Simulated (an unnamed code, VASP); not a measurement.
Ni in VASP and in the unnamed code

```
Ni
1.0
     2.50661    0.00000    0.00000
    -1.25331    2.17079    0.00000
     0.00000    0.00000    4.12037
Ni
2
Cartesian
  0.0000 1.4472 1.0301
  1.2533 0.7236 3.0903
```

Alike in both runs: functional RPBE; k mesh 14 × 14 × 8; occupations fermi-dirac, width 0.1 eV; no spin polarisation.

The unnamed code relaxed the structure, and its values are those at the end. VASP's run is a single point on that final structure, the one shown.

|  | VASP | unnamed code |
| --- | --- | --- |
| version | VASP 6.6.1 | unnamed code |
| potentials or method | VASP PAW PBE potentials, release 64 (Ni) | plane waves (420 eV) with PAW, scalar-relativistic |
| plane-wave cutoff (eV) | 520 | 420 |
| valence electrons in the cell | 20 | 36 |

```csv
,VASP,unnamed code,unnamed code less VASP
pressure (GPa),0.3,0.0,-0.30
```

The two sets of potentials don't hold the same shells in valence.

Caveats: the PAW data sets were made with another functional, which shifts forces and pressure a little (VASP); the run has no spin polarisation. Spin polarisation is off, so any magnetic state and its effect on volume and gap are missing.

Run times:

|  | VASP | unnamed code |
| --- | --- | --- |
| wall time | not given | 7.7 s |
| run on | 1 core | 2 threads |
| processor | AMD EPYC 9R45 (Zen 5) | Arm Neoverse V2 |
| launch command | `mpirun -np 1 vasp_std > vasp.out` | not recorded |

Each run was timed once on a shared host, so it is rough. The unnamed code's time covers its whole relaxation, of 7 steps. The unnamed code was a development build.
